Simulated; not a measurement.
# NbAlNi: input and output

The input, for the program (plane waves, PAW):

```yaml
crystal:
  lattice:
    - [3.502009, 0.0, 0.0]
    - [1.751005, -7.206552, 0.0]
    - [0.0, 0.0, -3.338054]
  atoms:
    - { symbol: Ni, position: [0.293, 0.414, 0.75] }
    - { symbol: Ni, position: [0.707, 0.586, 0.25] }
    - { symbol: Al, position: [0.46, 0.08, 0.75] }
    - { symbol: Al, position: [0.54, 0.92, 0.25] }
    - { symbol: Nb, position: [0.099, 0.802, 0.75] }
    - { symbol: Nb, position: [0.901, 0.198, 0.25] }
  symmetry: { tolerance: 0.0003 }
kpoints:
  mp_grid: { grid: [8, 8, 8], shift: [0, 0, 0] }
  band_path:
    path:
      - [0.0, 0.0, 0.0]
      - [0.0, -0.5, 0.0]
      - [0.47048183, -0.26475909, 0.0]
      - [0.52951817, 0.26475909, 0.0]
      - [0.0, 0.0, 0.0]
      - [0.0, 0.0, -0.5]
      - [0.52951817, 0.26475909, -0.5]
      - [0.47048183, -0.26475909, -0.5]
      - [0.0, -0.5, -0.5]
      - [0.0, -0.5, 0.0]
      - [0.0, 0.0, 0.0]
    npoints: 6
magnetization:
  spin_polarized: false
scf:
  occupations: { method: fermi_dirac }
  lower_state_search: "off"
  max_iter: 200
hamiltonian:
  pseudopotentials: { kind: paw }
  xc: pbe
basis:
  ecutwfc: 420
  fft_grid_basis: typed
output:
  forces: true
  stress: true
  eigenvalues: true
  bader: true
  populations: true
  elf: true
  write_potential: true
  volumetric_format: npy
  dos:
    e_range: [-12, 8]
    de: 0.05
    projected: { site_lists: { Al: [Al], Nb: [Nb], Ni: [Ni] } }
checkpoint:
  read: saved_state
```

The saved state is an earlier solution for the same cell, perhaps on another mesh. 

Excerpt of what it printed:

```
Pseudopotentials: kind: paw
Pseudopotential: Ni, paw, valence charge 18, recommended cutoff 420 eV (normal), Ni.paw
Pseudopotential: Al, paw, valence charge 3, recommended cutoff 420 eV (normal), Al.paw
Pseudopotential: Nb, paw, valence charge 13, recommended cutoff 420 eV (normal), Nb.paw
Functional definition: PBE
  exchange = pbe_x(kappa = kappa, mu = beta*pi^2/3)
  correlation = pbe_c(beta = beta)
Crystal: 6 atoms, lattice volume = 84.244 Å³
Basis set: ecut = 420 eV, 1651 PW (Γ), exchange–correlation on 48×100×48 points (8 copies of the dense FFT grid, shifted against one another)
Bands: 41, of which v1, the nominal top of the filled ones, is band 34 counted from 1 (33 counted from 0)
Symmetry: 8 space group operations
Space group: Cmcm (ITA 63), of the structure as read, at distance tolerance 1.3e-3 Å
k-points: 105 of 512
Initial density: read from a saved state, or passed on in memory by an earlier SCF of this step, an earlier step, the calling program or the single point that the run made first
Functional: x = pbe(κ = 0.804, μ = 0.2195), c = pbe(β = 0.0667)
SCF iter   1: F=—  Δρ=2.58e-3  dr2=4.00e-3
SCF iter   2: F=—  Δρ=1.11e-3  dr2=8.10e-4
SCF iter   3: F=—  Δρ=2.37e-4  dr2=6.59e-5
SCF iter   4: F=—  Δρ=8.42e-5  dr2=5.86e-6
SCF iter   5: F=—  Δρ=3.18e-5  dr2=1.24e-6
SCF iter   6: F=—  Δρ=1.13e-5  dr2=1.76e-7
SCF iter   7: F=-21856.1995 eV  Δρ=1.70e-6  dr2=2.82e-9
Free energy (F): -21856.1995 eV
Harris-Foulkes:  -21856.1995 eV  (|F-HF|=3.40e-9)
Internal energy: -21856.0561 eV  (E = F + TS)
E sigma→0 (E₀):  -21856.1278 eV
Entropy (-TS):   -0.1434 eV (-23.895 meV/atom)
Fermi energy:    15.1424 eV
--- Per-component energies (eV) ---
  E_band       = -815.3403
  E_kinetic    = 1413.7712
  E_local      = -11318.9743  (includes V_loc(G=0)·N_el)
  E_nonlocal   = 1541.0550
  E_hartree    = 4770.2337
  E_xc         = -604.4785
  E_vxc        = -707.7229  (∫ρ·V_xc dr)
  E_paw        = -10348.6012  (= ΣΔE_a)
  E_vpaw       = -1283.9348  (= ΣTr[D̂ρ^β])
  E_aug_tail   = 0.0011  (compensation charges beyond the density's cutoff)
  E_ewald      = -7309.0631
  E_smearing   = -0.1434  (= −TS)
--- Forces (eV/Å), atoms counted from 1 ---
  atom   1  Ni     0.0000    -0.3488     0.0000
  atom   2  Ni     0.0000     0.3488     0.0000
  atom   3  Al     0.0000    -6.5295     0.0000
  atom   4  Al     0.0000     6.5295     0.0000
  atom   5  Nb     0.0000     2.8636     0.0000
  atom   6  Nb     0.0000    -2.8636     0.0000
--- Stress (GPa, compression-positive) ---
       10.4183       0.0000       0.0000
        0.0000      16.8098       0.0000
        0.0000       0.0000      42.6024
  P = ⅓ Tr σ = 23.2768 GPa (232.768 kbar)
--- Löwdin populations: 6 sites ---
  site symbol       q [e]
     0     Ni     17.5784
     1     Ni     17.5784
     2     Al      3.1321
     3     Al      3.1321
     4     Nb     13.0512
     5     Nb     13.0512
  spilling = 0.0070 (of n_electrons = 68.0000)
```

Absolute energies hang on the potentials; compare differences alone.

Origin: a known structure type with other elements, at an estimated volume, so it need not be a known compound. Caveats: no spin polarisation, so a magnetic state may lie lower; atoms or cell far from equilibrium.

Timing: the run behind this (6 atoms in its input) took 2.4 min of wall time on one thread (processor not recorded). The program was a development build.
